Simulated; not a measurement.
These are results of an electronic-structure code, DFT PBE, scalar-relativistic, plane waves, PAW, not measurements. Settings: cutoff 420 eV, Γ-centred meshes spaced at most about 0.3 Å⁻¹, and about 0.25 Å⁻¹ or finer for metals (2π included), Gaussian smearing. Spin is collinear in cells that carry moments; the others ran without spin or lost their moments.

All energies are static (0 K, no zero-point motion).

**Question.** Order these relaxed structures of La2NbF3 by energy, lowest first, with the energy over the lowest of them.
1.
(parallel moments up to 3.3 μB)
```
CELL_PARAMETERS angstrom
7.84176 0.00000 0.00000
-3.92088 6.79116 0.00000
0.00000 0.00000 3.72100
ATOMIC_POSITIONS crystal
La 0.33333 0.66667 0.00000
La 0.66667 0.33333 0.00000
Nb 0.00000 0.00000 0.00000
F 0.50000 0.00000 0.00000
F 0.00000 0.50000 0.00000
F 0.50000 0.50000 0.00000
```

2.
(no moments)
```
CELL_PARAMETERS angstrom
5.01356 0.00000 0.00000
0.00000 5.01356 0.00000
0.00000 0.00000 4.56391
ATOMIC_POSITIONS crystal
La 0.50000 0.00000 0.50000
La 0.00000 0.50000 0.50000
Nb 0.50000 0.50000 0.00000
F 0.50000 0.50000 0.50000
F 0.00000 0.00000 0.25884
F 0.00000 0.00000 0.74116
```

3.
(no moments)
```
CELL_PARAMETERS angstrom
3.99751 0.00000 0.00000
-1.99875 3.46194 0.00000
0.00000 0.00000 7.89017
ATOMIC_POSITIONS crystal
La 0.33333 0.66667 0.29791
La 0.33333 0.66667 0.70209
Nb 0.00000 0.00000 0.00000
F 0.00000 0.00000 0.50000
F 0.66667 0.33333 0.00000
F 0.66667 0.33333 0.50000
```

**Answer.** 3 (0 meV/atom), 1 (72 meV/atom), 2 (104 meV/atom). Forms: cell 3 P-6m2; cell 1 P6/mmm; cell 2 P4/mmm. Counting F atoms around La and Nb (those within 1.25 times the shortest such distance or 1.15 times the sum of covalent radii, 1.27 where that leaves under three; a plus sign parts nearer from farther groups; the shortest distance is added where it exceeds 1.18 times the sum of covalent radii): cell 3 has La 6+3, Nb 3; cell 1 has La 3, Nb 6 from 3.9 Å; cell 2 has La 2+4, Nb 2. All come from invented guesses. The lowest form computed isn't among them: it has space group P6/mmm (No. 191), 20.0 Å³/atom and lies 230 meV/atom below the best shown.

A magnetic state wasn't ruled out in cells without spin, among them P-6m2, P4/mmm. The magnetic state reached may not be the lowest. Cells relaxed within their symmetry can be saddle points. Some types were kept out of the candidates beforehand, so the set may lack a known form.
